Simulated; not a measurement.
# Yb (dhcp): from the first guess to the electronic structure

What volume does Yb (dhcp) take, and is it a metal or an insulator at this level? The pressure is brought towards zero step by step, and the electronic structure follows.

Computed with an electronic-structure code (DFT PBE, scalar-relativistic, plane waves, PAW, unless a step's input says otherwise).

**1. The starting structure**

The structure is hexagonal, space group P6_3/mmc (No. 194). The conventional cell has a = 3.901 Å, b = 3.901 Å, c = 12.553 Å, α = 90.00°, β = 90.00°, γ = 120.00°. Around Yb (site symmetry -3m) lie 12 Yb at 3.86 to 3.90 Å. Yb (site symmetry -6m2) has 12 Yb at 3.86 to 3.90 Å as nearest neighbours.

As a file:

```xyz
4
Lattice="3.9014 0.0000 0.0000 -1.9507 3.3787 0.0000 0.0000 0.0000 12.5528" Properties=species:S:1:pos:R:3 pbc="T T T"
Yb    0.0000    0.0000    0.0000
Yb    0.0000    0.0000    6.2764
Yb    0.0000    2.2525    3.1382
Yb    1.9507    1.1262    9.4146
```

**2. Relaxing cell and atoms**

File input.yaml:

```yaml
crystal:
  lattice:
    - [3.9014169065, 0.0, 0.0]
    - [-1.9507084532, 3.3787261517, 0.0]
    - [0.0, 0.0, 12.552834768]
  atoms:
    - { symbol: Yb, position: [0.0, 0.0, 0.0] }
    - { symbol: Yb, position: [0.0, 0.0, 0.5] }
    - { symbol: Yb, position: [0.3333333333, 0.6666666667, 0.25] }
    - { symbol: Yb, position: [0.6666666667, 0.3333333333, 0.75] }
basis:
  ecutwfc: 420
  ecutrho_ratio: 4
kpoints:
  mp_grid: { grid: [12, 12, 4] }
hamiltonian:
  xc: pbe
scf:
  occupations: { method: gaussian, width: 0.05 }
output:
  forces: true
  stress: true
  eigenvalues: true
relax:
  f_tol: 0.01
  max_steps: 60
  cell: { stress_tol: 0.04 }
```

After this run come: Relaxing cell and atoms once more, on the mesh of the new cell; The electronic structure.

Q: Predict the outcome of this session. Wanted: space group; conventional cell; volume; pressure; gap; states at the Fermi level.

The runs gave:

| quantity | value |
| --- | --- |
| space group | P6_3/mmc (No. 194) |
| conventional cell | a = 3.688 Å, b = 3.688 Å, c = 12.067 Å, α = 90.00°, β = 90.00°, γ = 120.00° |
| volume | 35.544 Å³/atom |
| pressure | -0.02 GPa |
| gap | none (metal) |
| states at the Fermi level | about 55 (mean within 0.5 eV; 2.6 at the level itself) per eV per cell |

**Reading.** Over the 2 runs shown the cell moved from 41.37 to 35.54 Å³/atom, a change of -14.1 %, where the pressure is zero within 0.02 GPa. Bands cross the Fermi level, so it is a metal at this level; the largest share of the states at the Fermi level is Yb 5d (69 % of the projected weight, then Yb 4f with 27 %). Against the measured lattice constant a of Yb, 3.8799 Å (296.15 K; a printed reference work, data compilation), the calculated 3.688 Å is off by -4.9 %. The measured c of this compound is far from this cell's, so the row may belong to another stacking. The calculation is for 0 K without zero-point motion. Against the measured lattice constant c of Yb, 6.3859 Å (296.15 K; a printed reference work, data compilation), the calculated 12.067 Å is off by +89.0 %. So large a difference can come from the functional (as between layers that it hardly binds), but also from another choice of axes, another phase or a misread value. Spin polarisation wasn't allowed in this run. No U acts on the 4f shell, so its levels can lie too near the Fermi level. Spin–orbit coupling is left out, though the cell holds Yb; it splits the 4f levels.

**Sources of the measured values.**

A printed reference work, data compilation reports, for a bulk crystal of Yb at 296.15 K: lattice constant a 3.8799 Å; lattice constant c 6.3859 Å.

Wall times with 4 atoms in the input: PBE cell relaxation (2 runs), 71 s to 3.8 min each; PBE single point, 2.8 min. They ran on 2 threads (processor not recorded). Each time covers all that its run computed. The program was a development build.
